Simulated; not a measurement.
An input:

```yaml
crystal:
  lattice:
    - [2.8448435529, 0.0, 0.0]
    - [-1.4224217764, 2.4637067866, 0.0]
    - [0.0, 0.0, 4.4798948192]
  atoms:
    - { symbol: Os, position: [0.3333333333, 0.6666666667, 0.25] }
    - { symbol: Os, position: [0.6666666667, 0.3333333333, 0.75] }
hamiltonian:
  xc: r2scan
  pseudopotentials:
    kind: paw
    paw:
      Os: "pseudopotentials/Os.paw"
basis:
  ecutwfc: 500
  fft_grid_basis: typed
kpoints:
  mp_grid: { grid: [22, 22, 12], shift: [0, 0, 0] }
magnetization:
  spin_polarized: false
scf:
  occupations: { method: fermi_dirac, width: 0.1 }
output:
  stress: true
```

Terminal output

```
Engine: dft, x86_64-unknown-linux-gnu
Pseudopotentials: kind: paw
Pseudopotential: Os, paw, valence charge 16, recommended cutoff 500 eV (meta_gga) 
Functional definition: r2SCAN
  parameter k0 = 0.174
  parameter k1 = 0.065
  parameter a1 = 4.9479
  exchange = r2scan_x(k0 = k0, k1 = k1, a1 = a1)
  correlation = r2scan_c
Crystal: 2 atoms, lattice volume = 31.399 Å³
Basis set: ecut = 500 eV, 773 PW (Γ), exchange–correlation on 96×96×144 points (64 copies of the dense FFT grid, shifted against one another)
Bands: 20, of which v1, the nominal top of the filled ones, is band 16 counted from 1 (15 counted from 0)
Symmetry: 24 space group operations
Space group: P63/mmc (ITA 194), of the structure as read, at distance tolerance 3.2e-5 Å
k-points: 364 of 5808
Non-local potential: Os, projectors of the file, l = 0: 3, l = 1: 2, l = 2: 2, l = 3: 1
PAW form: soft (Blöchl's): semilocal exchange-correlation on the pseudo side does not see the compensation charge
PAW frozen core: Os, regenerated for the run's functional (the file was generated under x = pbe(κ = 0.804, μ = 0.2195149727645171), c = pbe(β = 0.06672455060314922))
PAW one-centre angular grid: Os, 590 points (default); XC on 160 Gauss nodes
Initial density: superposition of atomic densities (neutral atoms: chi_scale 0, normalization atom), corrected by the library's trained network
Initial wavefunctions: pseudopotential atomic-orbital guess
Functional: x = r2scan, c = r2scan; τ floored in thin density (d = 2e-4 eV/Å³)
SCF iter   1: F=—  HF=-22794.804584 eV  |F-HF|=—  |Δ(HF+E_count)|=         —  Δρ=9.62e-3  dr2=5.79e-3  dr2_τ=2.36e-2  ethr=1.77e-3  ⟨swp⟩=5.0  Hψ=65645  notcnv=0  defer=97
automatic band count: the SCF goes on with 24 bands, as 20 were too few: the levels above may hold too much charge
SCF iter   2: F=—  HF=-22794.844829 eV  |F-HF|=—  |Δ(HF+E_count)|=   4.02e-2  Δρ=6.01e-3  dr2=2.52e-3  dr2_τ=6.15e-4  ethr=1.81e-5  ⟨swp⟩=2.0  Hψ=16909  notcnv=0  defer=358
SCF iter   3: F=—  HF=-22794.851934 eV  |F-HF|=—  |Δ(HF+E_count)|=   7.10e-3  Δρ=8.16e-4  dr2=1.80e-4  dr2_τ=2.78e-5  ethr=7.87e-6  ⟨swp⟩=2.9  Hψ=15053  notcnv=0  defer=358
SCF iter   4: F=—  HF=-22794.852089 eV  |F-HF|=—  |Δ(HF+E_count)|=   1.55e-4  Δρ=3.88e-4  dr2=2.46e-5  dr2_τ=4.82e-6  ethr=5.63e-7  ⟨swp⟩=2.0  Hψ=11339  notcnv=0  defer=358
SCF iter   5: F=—  HF=-22794.852161 eV  |F-HF|=—  |Δ(HF+E_count)|=   7.26e-5  Δρ=1.88e-4  dr2=7.88e-6  dr2_τ=9.28e-7  ethr=7.68e-8  ⟨swp⟩=2.0  Hψ=11294  notcnv=0  defer=358
SCF iter   6: F=-22794.852187 eV  HF=-22794.852187 eV  |F-HF|=2.17e-7  |Δ(HF+E_count)|=   2.55e-5  Δρ=2.14e-5  dr2=8.60e-8  dr2_τ=5.02e-9  ethr=3.13e-10  ⟨swp⟩=3.4  Hψ=33739  notcnv=0
SCF 1 converged in 6 iterations: F = -22794.852187 eV  dr2 = 8.60e-8
SCF converged after 6 iterations
Free energy (F): -22794.852187 eV
Harris-Foulkes:  -22794.852187 eV  (|F-HF|=2.17e-7)
Internal energy: -22794.808366 eV  (E = F + TS)
E sigma→0 (E₀):  -22794.830276 eV
Entropy (-TS):   -0.043821 eV (-21.910 meV/atom)
Fermi energy:    22.419054 eV
--- Per-component energies (eV) ---
  E_band       = -261.749508
  E_kinetic    = 1116.611101
  E_local      = -1796.401683  (includes V_loc(G=0)·N_el)
  E_nonlocal   = -4.686025
  E_hartree    = 720.320005
  E_xc         = -502.144434
  E_vxc        = -622.903292  (∫ρ·V_xc dr)
  E_paw        = -18076.633963  (= ΣΔE_a)
  E_vpaw       = -431.493501  (= ΣTr[D̂ρ^β])
  E_aug_tail   = -0.000284  (compensation charges beyond the density's cutoff)
  E_vtau       = 36.482687  (kinetic-family band-sum trace: ∫τ·v_τ [+ j·A + Jᵃ·Aᵃ] dr)
  E_ewald      = -4251.103058
  E_core_change = -0.770026  (= ΣΔE_core)
  E_smearing   = -0.043821  (= −TS)
  E_closure    = 0.000000  (closes the sum)
  Σ components = -22794.852187   (vs F -22794.852187, Δ=0.00e0)
--- Stress (GPa, compression-positive) ---
      -36.189007      -0.000000       0.000000
       -0.000000     -36.189007       0.000000
        0.000000       0.000000     -38.323528
  P = ⅓ Tr σ = -36.9005 GPa (-369.005 kbar)
```

Cost: the r2SCAN equation of state behind this (2 atoms in its input) took 38 s on one thread (processor not recorded). The program was a development build.
